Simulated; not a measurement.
# WO3: the cost of one run

Program: an electronic-structure code. Level of theory: DFT, PBE, plane-wave PAW, default files, scalar-relativistic, frozen cores, as far as a step names no other. These are calculated values, not measurements.

1 further run of the same task is left out (it didn't finish).

## 1. The structure to begin with

Symmetry: P4/ncc, No. 130, tetragonal system. The conventional cell has a = 5.288 Å, b = 5.288 Å, c = 7.863 Å, α = 90.00°, β = 90.00°, γ = 90.00°. W (site symmetry 4) has 6 O at 1.73 to 2.20 Å as nearest neighbours. O (site symmetry 2) is surrounded by 2 W at 1.90 Å. Around O (site symmetry 4) lie 2 W at 1.73 to 2.20 Å.

Structure file:

```xyz
16
Lattice="5.2885 0.0000 0.0000 0.0000 5.2885 0.0000 0.0000 0.0000 7.8626" Properties=species:S:1:pos:R:3 pbc="T T T"
W     2.6442    0.0000    2.2267
W     0.0000    2.6442    1.7046
W     0.0000    2.6442    5.6359
W     2.6442    0.0000    6.1580
O     1.1904    4.0981    1.9656
O     3.8347    3.8347    1.9656
O     4.0981    1.1904    1.9656
O     1.4538    1.4538    1.9656
O     1.4538    3.8347    5.8969
O     4.0981    4.0981    5.8969
O     3.8347    1.4538    5.8969
O     1.1904    1.1904    5.8969
O     2.6442    0.0000    0.0236
O     0.0000    2.6442    3.9077
O     0.0000    2.6442    7.8390
O     2.6442    0.0000    3.9549
```

The earlier run gave: gap on the mesh 0.85 eV, largest force 1.125 eV/Å, pressure 7.0 GPa.

Like atoms gathered into sites:

| site | atoms | first shell | V_zz (10²¹ V/m²) | η | C_Q (MHz) |
| --- | --- | --- | --- | --- | --- |
| W | 1, 2, 3, 4 | 6 O at 1.73–2.20 Å | 18.31 | 0.00 | – |
| O5 | 5, 6, 7, 8, … | 2 W at 1.90 Å, angle 169° | 4.83 | 0.40 | -2.99 (¹⁷O) |
| O13 | 13, 14, 15, 16 | 2 W at 1.73–2.20 Å, angle 180° | 1.37 | 0.00 | -0.845 (¹⁷O) |

Conventions: |V_zz| ≥ |V_yy| ≥ |V_xx|, η = (V_xx − V_yy)/V_zz, C_Q = eQV_zz/h. Nuclear quadrupole moments: year-2017 set (Pyykkö). A dash under C_Q marks elements without a common quadrupolar isotope.

## 2. Z stretched by +3 %, ions relaxed

Contents of input.yaml:

```yaml
crystal:
  lattice:
    - [5.2885, 0.0, 0.0]
    - [0.0, 5.2885, 0.0]
    - [0.0, 0.0, 8.098478]
  atoms:
    - { symbol: W, position: [0.5, 0.0, 0.2818498947] }
    - { symbol: W, position: [0.0, 0.5, 0.2181501053] }
    - { symbol: W, position: [0.0, 0.5, 0.7181501053] }
    - { symbol: W, position: [0.5, 0.0, 0.7818498947] }
    - { symbol: O, position: [0.2116640074, 0.7883359926, 0.25] }
    - { symbol: O, position: [0.7116640074, 0.7116640074, 0.25] }
    - { symbol: O, position: [0.7883359926, 0.2116640074, 0.25] }
    - { symbol: O, position: [0.2883359926, 0.2883359926, 0.25] }
    - { symbol: O, position: [0.2883359926, 0.7116640074, 0.75] }
    - { symbol: O, position: [0.7883359926, 0.7883359926, 0.75] }
    - { symbol: O, position: [0.7116640074, 0.2883359926, 0.75] }
    - { symbol: O, position: [0.2116640074, 0.2116640074, 0.75] }
    - { symbol: O, position: [0.5, 0.0, 0.0055895368] }
    - { symbol: O, position: [0.0, 0.5, 0.4944104632] }
    - { symbol: O, position: [0.0, 0.5, 0.9944104632] }
    - { symbol: O, position: [0.5, 0.0, 0.5055895368] }
kpoints:
  mp_grid: { grid: [5, 5, 3] }
scf:
  occupations: { method: fermi_dirac, width: 0.02 }
hamiltonian:
  xc: pbe
  pseudopotentials: { kind: paw, frozen_core: stored }
output:
  forces: true
  stress: true
  populations: true
  efg: { quadrupole_moments_barn: { O: -0.02558 } }
relax:
  f_tol: 0.02
  max_steps: 60
```

On the command line:

```bash
$ dft run input.yaml --threads 4 --pin off --max-ram 8192MiB --backend cpu --events-out ev --progress --plain --runs-dir out
```

Q: Estimate wall time and peak memory on 4 threads of AMD EPYC 9R45 (Zen 5), shared host.

About 4.7 s, with a peak of 0.84 GiB.
